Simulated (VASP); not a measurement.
# CdS: self-consistent run

CdS, sheet, 2 atoms in the cell. RevPBE; PAW potentials Cd, S (PBE set).

What the run is for: levels.

## Input

INCAR:
```
ALGO = Normal ; DIPOL = 0.5 0.5 0.500
EDIFF = 1E-8 ; EFERMI = MIDGAP
ENCUT = 620 ; GGA = RE
GGA_COMPAT = F ; IDIPOL = 3
ISIF = 0 ; ISMEAR = 0
LASPH = T ; LCHARG = F
LDIPOL = T ; LREAL = F
LWAVE = F ; NBANDS = 29
NELM = 120 ; PREC = Accurate
SIGMA = 0.03
```

KPOINTS:
```
Automatic mesh
0
Gamma
  12 12 1
  0 0 0
```

POSCAR:
```
CdS
1.0
    4.2611695877      0.0000000000      0.0000000000
   -2.1305847939     -3.6902811128      0.0000000000
    0.0000000000      0.0000000000    -16.0486612573
Cd S
1 1
Direct
    0.0000000000      0.0000000000      0.5015160535
    0.3333333333      0.6666666667      0.4984839465
```

Commands:
```
cat potpaw_PBE.64/Cd/POTCAR potpaw_PBE.64/S/POTCAR > POTCAR
mpirun -np 1 vasp_std > vasp.out
```

## Result

- Gap on the mesh (eV): 1.718
- Fermi level (eV): -3.485

Levels at the zone centre (eV from the valence top there):

| 1 | 2 | 3 |
|---|---|---|
| 0.000 | 0.000 | 1.718 |

The largest force is 0.009 eV/A.

Limits: The sheet's bonds weren't relaxed.

VASP 6.6.1 took 178 s on 1 core (Intel Xeon 6975P-C (Granite Rapids)), a shared host.
